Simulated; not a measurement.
Input and command of a calculation (plane waves; scalar-relativistic PAW potentials unless the input names others):

```yaml
crystal:
  lattice:
    - [3.8682941094, 3.288e-07, 0.0]
    - [-1.9341473394, 3.3500408037, 0.0]
    - [0.0, 0.0, 29.39565424]
  atoms:
    - { symbol: Sn, position: [0.3333333333, 0.6666666667, 0.3061677051] }
    - { symbol: Se, position: [0.6666666667, 0.3333333333, 0.3604263628] }
    - { symbol: Se, position: [0.0, 0.0, 0.2519090475] }
  periodic: [true, true, false]
basis:
  ecutwfc: 420
kpoints:
  mp_grid: { grid: [12, 12, 1] }
hamiltonian:
  xc: pbe
scf:
  occupations: { method: fermi_dirac, width: 0.3 }
  n_extra_bands: 0
  max_iter: 75
output:
  forces: true
  eigenvalues: true
  stress: true
```

```bash
dft run input.yaml --threads 4 --pin off --max-ram 11264MiB --backend cpu --events-out ev --progress --plain --runs-dir out
```

Will this input run?

The program refuses it, because of too few bands (scf.n_extra_bands: not typed → 0). Also changed, but not at fault: scf.occupations: {"method": "gaussian", "width": 0.02} → {"method": "fermi_dirac", "width": 0.3}. With the sound run's settings it is accepted.

Abridged log:
```
Error: inconsistent input (scf.n_extra_bands, scf.occupations.method): n_bands = 23 leaves no empty band above the 23 bands per channel that the deck's 46 electrons occupy, and the occupations search for the Fermi level (a smearing at a finite width, or tetrahedra): a level found among occupied bands alone can fill a metal as an insulator; raise scf.n_extra_bands until at least 24 bands are solved (omitted, it auto-derives to 35) (see scf.n_extra_bands in the input reference)
```